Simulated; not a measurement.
The calculation used DFT PBE, scalar-relativistic, plane waves, PAW. All cells share a 420 eV cutoff and Γ-centred k meshes spaced at most about 0.3 Å⁻¹ (about 0.25 or finer for metals, 2π included). No spin polarisation in the final relaxations.

These are static total energies at zero pressure.

Compare these two cells of BiTe₅, each relaxed at this level.

A.

```xyz
6
Lattice="6.2191 0.0000 0.0000 -3.1095 5.3859 0.0000 0.0000 0.0000 5.7523" Properties=species:S:1:pos:R:3 pbc="T T T"
Bi    0.0000    0.0000    0.0000
Te   -1.5548    2.6929    2.8761
Te    0.0000    3.5906    0.0000
Te    3.1095    1.7953    0.0000
Te    3.1095    0.0000    2.8761
Te    1.5548    2.6929    2.8761
```

B.

```xyz
6
Lattice="7.2853 0.0000 0.0000 0.0000 7.2853 0.0000 0.0000 0.0000 5.8945" Properties=species:S:1:pos:R:3 pbc="T T T"
Bi    3.6426    3.6426    2.9472
Te    5.3040    0.0000    0.0000
Te    1.9813    0.0000    0.0000
Te    0.0000    5.3040    0.0000
Te    0.0000    1.9813    0.0000
Te    3.6426    3.6426    0.0000
```

Question: Which form is favoured at zero pressure, and by what margin per atom?

Answer: B is lower, by 25 meV/atom. A has the CaCu5 type, space group P6/mmm (No. 191), 32.1 Å³/atom and no gap on its mesh; B has space group P4/mmm (No. 123), 52.1 Å³/atom and no gap. Counting Te atoms around Bi (those within 1.25 times the shortest such distance or 1.15 times the sum of covalent radii; a plus sign parts nearer from farther groups; the shortest distance is added where it exceeds 1.18 times the sum of covalent radii), A has Bi 6+12 from 3.6 Å and B has Bi 2. B holds Te–Te units of three or more atoms (shortest 2.80 Å); in A the shortest Te–Te distance is 3.11 Å, near bonding range too. Even the lower one lies +0.43 eV/atom against the reference forms of the elements (uncorrected), so neither is stable at this level. In A, Bi has 6 Te at 3.59 Å and 12 Te at 4.24 Å; around Te on a site of symmetry mmm lie 4 Te at 3.11 Å and 4 Te at 3.39 Å; Te on a site of symmetry -6m2 is surrounded by 9 Te at 3.39–3.59 Å and 3 Bi at 3.59 Å. In B, Bi has 2 Te at 2.95 Å; Te on a site of symmetry m2m is surrounded by 2 Te at 2.80 Å and 1 Te at 3.32 Å; around Te on a site of symmetry 4/mmm lie 2 Bi at 2.95 Å. Both come from invented guesses. A third cell relaxed alike, in P-62m, lies 0.31 eV/atom below the lower of the two.

No dispersion correction is applied, so the spacing and binding between layers, chains or molecules are poorly described (P4/mmm), and this can change margins and order among such cells. These runs have no spin–orbit coupling, which can matter for Bi and Te. In P6/mmm, P4/mmm an odd number of electrons in the primitive cell allows no gap without spin; a larger cell or a magnetic state could open one. A magnetic state wasn't ruled out in cells without spin, among them P6/mmm, P4/mmm. Cells relaxed within their symmetry can be saddle points.

B wins only narrowly, and the two cells reach similar energies by opposite routes. Tellurium, with two half-filled p orbitals, prefers two short covalent bonds at angles near a right angle. B provides these in planar Te₄ squares with 2.80 Å edges, linked by weaker 3.32 Å contacts. A instead spreads the bonding over many longer contacts, as suits a close-packed intermetallic but not electron-rich p-block atoms.

B's advantage is probably kept small by its bismuth, which has just two tellurium neighbours in a straight Bi–Te chain, whereas Bi(III) usually forms at least three bonds using its p orbitals. Because A is far denser, modest compression would probably reverse the order.

The ranking therefore compares two unfavourable structures and doesn't identify a ground state. Even the much lower P-62m cell remains above the elements, in keeping with the known phase diagram, where tellurium-rich compositions separate into Bi₂Te₃ and tellurium. Decomposition into that pair, rather than into the elements, would be the stricter test of stability.

Timing: 3 of the runs behind this (PBE cell relaxation; inputs of 6 atoms) took 29 s to 1.9 min of wall time each, on one thread of Intel Xeon 6975P-C (Granite Rapids). Launch command: `dft run input.yaml --threads 1 --pin off --max-ram 2560MiB --backend cpu --events-out ev --progress --plain --runs-dir out`. The hosts were shared with other jobs. The program was a development build.
